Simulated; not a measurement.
## Relaxing an invented InP structure

These are results of DFT PBE+D3(BJ), scalar-relativistic, plane waves, PAW, not measurements. Cutoff 420 eV, Gaussian smearing, Γ-centred meshes. Cell and atoms relax first on a coarse mesh and then on a converged one. In between, the cell is made exact in the group found at 0.06 Å. The steps can't lower the symmetry of their start. No spin polarisation.

A trial structure of InP was built thus: sheets of the InP type stacked in turn (P-6m2, No. 187) (elements of the layers in order: InP (InP type), InP (InP type)). A sheet's type names the database crystal that the layer was cut from.

```
In P
1.0
     4.02200    0.00000    0.00000
    -2.01100    3.48315    0.00000
     0.00000    0.00000    8.26064
In P
2 2
Direct
  0.33333 0.66667 0.16720
  0.33333 0.66667 0.83280
  0.00000 0.00000 0.30934
  0.00000 0.00000 0.69066
```

Formation energies are uncorrected and refer to the elements' standard structures at the same level. The references include black phosphorus.

**Question.** Where does the relaxation end?

**Answer.** The symmetry stays P-6m2 (No. 187). The volume per atom shrinks by 11.2 %, from 28.9 to 25.7 Å³. The shortest distance goes from 2.60 Å (In–P) to 2.22 Å (P–P). The ratio c/a of the conventional cell changes by a factor of 0.82. The energy falls by about 0.45 eV/atom (the start's value is from the coarse mesh). Conventional cell: a = 4.130 Å, c = 6.958 Å. In has 3 P at 2.58 Å and 1 In at 2.79 Å; P is surrounded by 1 P at 2.22 Å and 3 In at 2.58 Å.

Space group P-6m2 (No. 187). a = 4.130 Å, b = 4.130 Å, c = 6.958 Å, α = 90.00°, β = 90.00°, γ = 120.00°
```
atom  site  symmetry       x       y       z
  In    2g       3m.  0.0000  0.0000  0.2007
   P    2i       3m.  0.6667  0.3333  0.3406
```

**Question.** Give its energy and gap.

**Answer.** The energy over the elements is −0.086 eV/atom and the gap on the 12×12×6 mesh of the 4-atom cell is 0.50 eV.

It lies below the elements, which doesn't yet make it stable against other compounds or structures.

The last run used Gaussian smearing of 0.02 eV. Kohn–Sham gaps at this level usually fall short of measured ones. A later test with randomly moved atoms came back to the same energy, though modes that don't fit the test's cell weren't probed.

Wall times with 4 atoms in the input, where recorded: PBE+D3(BJ) single point, 3.5 s; PBE+D3(BJ) cell relaxation (3 runs), 21 to 67 s each. They ran on one thread of Arm Neoverse V1. Launch command: `dft run input.yaml --threads 1 --pin off --max-ram 2560MiB --backend cpu --events-out ev --progress --plain --runs-dir out`. This isn't a like-for-like benchmark. The hosts were shared, and the program was a development build.
